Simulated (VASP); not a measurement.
# TePb (Fm-3m) in VASP: a series of runs

The runs below take TePb through single point, with r2SCAN.

All numbers are computed with VASP 6.6.1; they aren't measurements. Logs are shortened: lines on timing, memory, paths and dates and some standing lists are left out, and cuts for length are marked.

**Experimental background.**

A printed reference work, monograph reports, for a bulk crystal of TePb at 4.2 K: band gap 0.19 eV (direct).

The runs below are set against these values where they give the same quantity.

### Step 1. The cell of the first run

The structure is cubic, space group Fm-3m (No. 225). The conventional cell has a = 6.560 Å, b = 6.560 Å, c = 6.560 Å, α = 90.00°, β = 90.00°, γ = 90.00°. Within 4.3 Å of Te (site symmetry m-3m) lie 6 Pb at 3.28 Å. Pb (site symmetry m-3m) has 6 Te at 3.28 Å within 4.3 Å.

### Step 2. Single point, r2SCAN (35.29 Å³/atom)

Contents of POSCAR:

```
TePb
1.0
    0.0000000000      3.2801344562      3.2801344562
    3.2801344562      0.0000000000      3.2801344562
    3.2801344562      3.2801344562      0.0000000000
Te Pb
1 1
Direct
    0.5000000000      0.5000000000      0.5000000000
    0.0000000000      0.0000000000      0.0000000000
```

Contents of INCAR.step1:

```
PREC = Accurate
ENCUT = 550
ISMEAR = 0
SIGMA = 0.05
LREAL = F
LASPH = T
NELM = 120
NBANDS = 17
GGA = PE
ALGO = Normal
EDIFF = 1E-5
LWAVE = T
LCHARG = F
GGA_COMPAT = F
```

Contents of INCAR.step2:

```
PREC = Accurate
ENCUT = 550
EDIFF = 1E-6
ISMEAR = 0
SIGMA = 0.05
LREAL = F
LASPH = T
NELM = 120
ALGO = Normal
ISIF = 2
LWAVE = F
LCHARG = F
METAGGA = R2SCAN
LMIXTAU = T
NBANDS = 17
ISTART = 1
GGA_COMPAT = F
```

Contents of KPOINTS:

```
regular mesh
0
Gamma
  6 6 6
```

Potentials or basis: VASP PAW PBE potentials, release 64 (Te, Pb_d).

Command:

```bash
$ cat potpaw_PBE.64/Te/POTCAR potpaw_PBE.64/Pb_d/POTCAR > POTCAR
$ cp INCAR.step1 INCAR
$ mpirun -np 1 vasp_std > vasp.out
$ cp INCAR.step2 INCAR
$ mpirun -np 1 vasp_std > vasp.out
```

OUTCAR:

```text
PREC = Accurate
   ENCUT = 550
   EDIFF = 1E-6
   ISMEAR = 0
   LREAL = F
   LASPH = T
   NELM = 120
   ISIF = 2
   METAGGA = R2SCAN
   ISTART = 1

 ion  position               nearest neighbor table
   1  0.500  0.500  0.500-   2 3.28   2 3.28   2 3.28   2 3.28   2 3.28   2 3.28
   2  0.000  0.000  0.000-   1 3.28   1 3.28   1 3.28   1 3.28   1 3.28   1 3.28

  LATTYP: Found a face centered cubic cell.
 ALAT       =     6.5602689124

  Lattice vectors:

 A1 = (   0.0000000000,   3.2801344562,   3.2801344562)
 A2 = (   3.2801344562,   0.0000000000,   3.2801344562)
 A3 = (   3.2801344562,   3.2801344562,   0.0000000000)

Analysis of symmetry for initial positions (statically):
=====================================================================
 Subroutine PRICEL returns:
 Original cell was already a primitive cell.

 Routine SETGRP: Setting up the symmetry group for a
 face centered cubic supercell.

 Subroutine GETGRP returns: Found 48 space group operations
 (whereof 48 operations were pure point group operations)
 out of a pool of 48 trial point group operations.

The static configuration has the point symmetry O_h .

Analysis of symmetry for dynamics (positions and initial velocities):
=====================================================================
 Subroutine PRICEL returns:
 Original cell was already a primitive cell.

 Routine SETGRP: Setting up the symmetry group for a
 face centered cubic supercell.

 Subroutine GETGRP returns: Found 48 space group operations
 (whereof 48 operations were pure point group operations)
 out of a pool of 48 trial point group operations.

The dynamic configuration has the point symmetry O_h .

 Subroutine INISYM returns: Found 48 space group operations
 (whereof 48 operations are pure point group operations),
 and found     1 'primitive' translations

----------------------------------------------------------------------------------------

                                     Primitive cell

  volume of cell :      70.5838

  direct lattice vectors                    reciprocal lattice vectors
     0.000000000  3.280134456  3.280134456    -0.152432776  0.152432776  0.152432776
     3.280134456  0.000000000  3.280134456     0.152432776 -0.152432776  0.152432776
     3.280134456  3.280134456  0.000000000     0.152432776  0.152432776 -0.152432776

  length of vectors
     4.638810634  4.638810634  4.638810634     0.264021312  0.264021312  0.264021312

  position of ions in fractional coordinates (direct lattice)
     0.500000000  0.500000000  0.500000000
     0.000000000  0.000000000  0.000000000

  ion indices of the primitive-cell ions
   primitive index   ion index
                 1           1
                 2           2

----------------------------------------------------------------------------------------

 KPOINTS: regular mesh

Automatic generation of k-mesh.
 Grid dimensions read from file:
 generate k-points for:    6    6    6

 Generating k-lattice:

  Cartesian coordinates                     Fractional coordinates (reciprocal lattice)
    -0.025405463  0.025405463  0.025405463     0.166666667  0.000000000  0.000000000
     0.025405463 -0.025405463  0.025405463     0.000000000  0.166666667  0.000000000
     0.025405463  0.025405463 -0.025405463     0.000000000  0.000000000  0.166666667

  Length of vectors
     0.044003552  0.044003552  0.044003552

  Shift w.r.t. Gamma in fractional coordinates (k-lattice)
     0.000000000  0.000000000  0.000000000

 Subroutine IBZKPT returns following result:
 ===========================================

 Found     16 irreducible k-points:

 Following reciprocal coordinates:
            Coordinates               Weight
  0.000000  0.000000  0.000000      1.000000
  0.166667  0.000000  0.000000      8.000000
  0.333333  0.000000  0.000000      8.000000
  0.500000  0.000000  0.000000      4.000000
  0.166667  0.166667  0.000000      6.000000
  0.333333  0.166667  0.000000     24.000000
[... 8 lines left out ...]
 -0.333333  0.333333  0.166667     24.000000
 -0.333333  0.500000  0.166667     12.000000
   k-points           NKPTS =     16   k-points in BZ     NKDIM =     16   number of bands    NBANDS=     17
   number of dos      NEDOS =    301   number of ions     NIONS =      2
   total plane-waves  NPLWV =  46656
   dimension x,y,z NGX =    36 NGY =   36 NGZ =   36
   dimension x,y,z NGXF=    72 NGYF=   72 NGZF=   72
   ions per type =               1   1
   NGX,Y,Z   is equivalent  to a cutoff of  12.90, 12.90, 12.90 a.u.
   NGXF,Y,Z  is equivalent  to a cutoff of  25.80, 25.80, 25.80 a.u.
 SYSTEM =  unknown system
   PREC   = accura    normal or accurate (medium, high low for compatibility)
   ISTART =      1    job   : 0-new  1-cont  2-samecut
   ICHARG =      0    charge: 1-file 2-atom 10-const
   ISPIN  =      1    spin polarized calculation?
   LNONCOLLINEAR =      F non collinear calculations
   LSORBIT =      F    spin-orbit coupling
   LASPH  =      T    aspherical Exc in radial PAW
   ENCUT  =  550.0 eV  40.42 Ry    6.36 a.u.   8.87  8.87  8.87*2*pi/ulx,y,z
   NELM   =    120;   NELMIN=  2; NELMDL=  0     # of ELM steps
   EDIFF  = 0.1E-05   stopping-criterion for ELM
   LREAL  =      F    real-space projection
   EDIFFG = 0.1E-04   stopping-criterion for IOM
   NSW    =      0    number of steps for IOM
   IBRION =     -1    ionic relax: 0-MD 1-quasi-New 2-CG
   NFREE  =      0    steps in history (QN), initial steepest desc. (CG)
   ISIF   =      2    stress and relaxation
   ISYM   =      2    0-nonsym 1-usesym 2-fastsym
   POTIM  = 0.5000    time-step for ionic-motion
   TEBEG  =    0.0;   TEEND  =   0.0 temperature during run
   PSTRESS=    0.0 pullay stress
   NELECT =      20.0000    total number of electrons
   NUPDOWN=      -1.0000    fix difference up-down
   EMIN   =  10.00;   EMAX   =-10.00  energy-range for DOS
   EFERMI =   0.00;   METHOD = LEGACY
   ISMEAR =     0;   SIGMA  =   0.05  broadening in eV -4-tet -1-fermi 0-gaus
   EFERMI_NEDOS =   21; number of points for ismear=-14 and -15
   IALGO  =     38    algorithm
   IMIX   =      4    mixing-type and parameters
     AMIX     =   0.40;   BMIX     =  1.00
     AMIX_MAG =   1.60;   BMIX_MAG =  1.00
  volume/ion in A,a.u.               =      35.29       238.16
  Fermi-wavevector in a.u.,A,eV,Ry     =   1.075267  2.031961 15.731059  1.156200
  Thomas-Fermi vector in A             =   2.211119
   LORBIT       =      0    0 simple, 1 ext, 2 COOP (PROOUT), +10 PAW based schemes
   METAGGA = R2SCAN    functional components
   LHFCALC =     F    Hartree Fock is set to
   AEXX    =    0.0000 exact exchange contribution
   IVDW    =     0    specifies the selected vdW correction
   LEPSILON=     F    determine dielectric tensor
   LRPA    =     F    only Hartree local field effects (RPA)
 non-spin polarized calculation
 Gauss-broadening in eV      SIGMA  =   0.05
  energy-cutoff  :      550.00
  volume of cell :       70.58
 maximum number of plane-waves:      2085
   NGX = 17   NGY = 17   NGZ = 17

 number of electron      20.0000000 magnetization

 Free energy of the ion-electron system (eV)
  ---------------------------------------------------
  ext. energy  EPLUGINS =         0.00000000
  ---------------------------------------------------
  free energy    TOTEN  =       -82.70544345 eV

  energy without entropy =      -82.70544345  energy(sigma->0) =      -82.70544345

 E-fermi :   5.1551     XC(G=0):  -9.5991

 val. band max:        4.9214936105   @ k =   0.5000   0.0000   0.0000
 cond. band min:       6.0370534034   @ k =   0.5000   0.0000   0.0000
 fundamental gap:      1.1155597929
 Fermi energy:         5.1550540925

 k-point     1 :       0.0000    0.0000    0.0000
  band No.  band energies     occupation
      1     -12.3754      2.00000
      2     -12.3754      2.00000
      3     -12.3672      2.00000
      4     -12.3672      2.00000
      5     -12.3672      2.00000
      6      -7.2022      2.00000
[... 9 lines left out ...]
     16      11.2182      0.00000
     17      12.8989      0.00000

 k-point     2 :       0.1667    0.0000    0.0000
  band No.  band energies     occupation
      1     -12.3783      2.00000
      2     -12.3783      2.00000
      3     -12.3666      2.00000
      4     -12.3640      2.00000
      5     -12.3640      2.00000
      6      -6.9693      2.00000
[... 9 lines left out ...]
     16      11.7240      0.00000
     17      14.3921      0.00000

 k-point     3 :       0.3333    0.0000    0.0000
  band No.  band energies     occupation
      1     -12.3851      2.00000
      2     -12.3851      2.00000
      3     -12.3654      2.00000
      4     -12.3566      2.00000
      5     -12.3566      2.00000
      6      -6.3381      2.00000
[... 9 lines left out ...]
     16      13.0899      0.00000
     17      16.2799      0.00000

 k-point     4 :       0.5000    0.0000    0.0000
  band No.  band energies     occupation
      1     -12.3886      2.00000
      2     -12.3886      2.00000
      3     -12.3649      2.00000
      4     -12.3528      2.00000
      5     -12.3528      2.00000
      6      -5.8095      2.00000
[... 9 lines left out ...]
     16      14.6462      0.00000
     17      14.6462      0.00000
[... 183 lines left out ...]
      1     -12.4045      2.00000
      2     -12.3773      2.00000
      3     -12.3668      2.00000
      4     -12.3544      2.00000
      5     -12.3516      2.00000
      6      -5.8912      2.00000
[... 9 lines left out ...]
     16      14.4932      0.00000
     17      14.9936      0.00000

 k-point    15 :      -0.3333    0.3333    0.1667
  band No.  band energies     occupation
      1     -12.4073      2.00000
      2     -12.3798      2.00000
      3     -12.3611      2.00000
      4     -12.3591      2.00000
      5     -12.3485      2.00000
      6      -5.5338      2.00000
[... 9 lines left out ...]
     16      15.6647      0.00000
     17      15.9635      0.00000

 k-point    16 :      -0.3333    0.5000    0.1667
  band No.  band energies     occupation
      1     -12.4186      2.00000
      2     -12.3737      2.00000
      3     -12.3680      2.00000
      4     -12.3534      2.00000
      5     -12.3457      2.00000
      6      -5.4741      2.00000
[... 9 lines left out ...]
     16      16.0398      0.00000
     17      16.9048      0.00000

------------------------ aborting loop because EDIFF is reached ----------------------------------------

  FORCE on cell =-STRESS in cart. coord.  units (eV):
  Direction    XX          YY          ZZ          XY          YZ          ZX
  --------------------------------------------------------------------------------------
  -------------------------------------------------------------------------------------
  Total       -0.2089325     -0.2089325     -0.2089325     -0.0000000      0.0000000     -0.0000000
  in kB       -4.7425472     -4.7425472     -4.7425472     -0.0000000      0.0000000     -0.0000000
  external PRESSURE =      -4.7425472 kB  Pullay stress =       0.0000000 kB

 VOLUME and BASIS-vectors are now :
 -----------------------------------------------------------------------------
  energy-cutoff  :      550.00
  volume of cell :       70.58
      direct lattice vectors                 reciprocal lattice vectors
     0.000000000  3.280134456  3.280134456    -0.152432776  0.152432776  0.152432776
     3.280134456  0.000000000  3.280134456     0.152432776 -0.152432776  0.152432776
     3.280134456  3.280134456  0.000000000     0.152432776  0.152432776 -0.152432776

 POSITION                                       TOTAL-FORCE (eV/Angst)
 -----------------------------------------------------------------------------------
      3.28013      3.28013      3.28013         0.000000      0.000000      0.000000
      0.00000      0.00000      0.00000         0.000000      0.000000      0.000000
 -----------------------------------------------------------------------------------
    total drift:                               -0.000000      0.000000      0.000000

  FREE ENERGIE OF THE ION-ELECTRON SYSTEM (eV)
  ---------------------------------------------------
  free  energy   TOTEN  =       -82.7054434468 eV

  energy  without entropy=      -82.7054434468  energy(sigma->0) =      -82.70544345
```

Run time: 1.7 min. Hardware: 1 thread of Intel Xeon (Emerald Rapids), shared host; peak memory 0.22 GiB.

Results:

* Free energy: -82.7054 eV
* Pressure: -0.5 GPa
* Band gap on the k mesh: 1.12 eV

Caveat: the PAW data sets were made with another functional, which shifts forces and pressure a little; spin-orbit coupling is left out, which moves the levels of the heavy elements.

(Part 1 of 2 ends here.)
